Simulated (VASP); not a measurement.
A run of VASP 6.6.1 is set up as follows.

Contents of INCAR:

```
PREC = Accurate
ENCUT = 520
EDIFF = 1E-6
ISMEAR = 1
SIGMA = 0.1
LREAL = F
LASPH = T
NELM = 100
ALGO = Normal
ISIF = 2
LWAVE = F
LCHARG = F
GGA = PS
KPAR = 4
```

Contents of KPOINTS:

```
regular mesh
0
Gamma
  20 20 3
```

The input POSCAR:

```
Zn                                      
1.0
    2.6237631000      0.0000000000      0.0000000000
   -1.3118815500      2.2722455400      0.0000000000
    0.0000000000      0.0000000000     28.6968506171
  Zn            
    12
Direct
     0.0000000000000000    0.0000000000000000    0.0004004691341177
     0.3333330000000032    0.6666669999999968    0.0837956565978638
     0.0000000000000000    0.0000000000000000    0.1662043434021361
     0.3333330000000032    0.6666669999999968    0.2495995308658824
     0.6666669999999968    0.3333330000000032    0.3337337991341198
     0.0000000000000000    0.0000000000000000    0.4171289965978597
     0.6666669999999968    0.3333330000000032    0.4995376734021382
     0.0000000000000000    0.0000000000000000    0.5829328608658843
     0.3333330000000032    0.6666669999999968    0.6670671391341157
     0.6666669999999968    0.3333330000000032    0.7504623265978617
     0.3333330000000032    0.6666669999999968    0.8328710034021404
     0.6666669999999968    0.3333330000000032    0.9162662008658801
```

Potentials or basis: VASP PAW PBE potentials, release 64 (Zn).

The run is started by

```console
$ cat potpaw_PBE.64/Zn/POTCAR > POTCAR
$ mpirun -np 4 vasp_std > vasp.out
```

**Question.** Estimate the band gap on the k mesh.

**Answer.** None (metal or under the smearing width).

**Question.** Estimate the pressure.

**Answer.** 0.0 GPa.

Forces in eV/Å, atoms in the order of the input:
```
Zn   0.000  0.000  0.005
Zn   0.000  0.000 -0.004
Zn   0.000  0.000  0.004
Zn   0.000  0.000 -0.005
Zn   0.000  0.000  0.005
Zn   0.000  0.000 -0.004
Zn   0.000  0.000  0.004
Zn   0.000  0.000 -0.005
Zn   0.000  0.000  0.005
Zn   0.000  0.000 -0.004
Zn   0.000  0.000  0.004
Zn   0.000  0.000 -0.005
```

Caveat: the PAW data sets were made with another functional, which shifts forces and pressure a little.

The PBEsol single point behind this (12 atoms in its input) needed 3.9 min of wall time on 4 MPI ranks of Intel Xeon 6975P-C (Granite Rapids). The host was shared, so the time is rough.
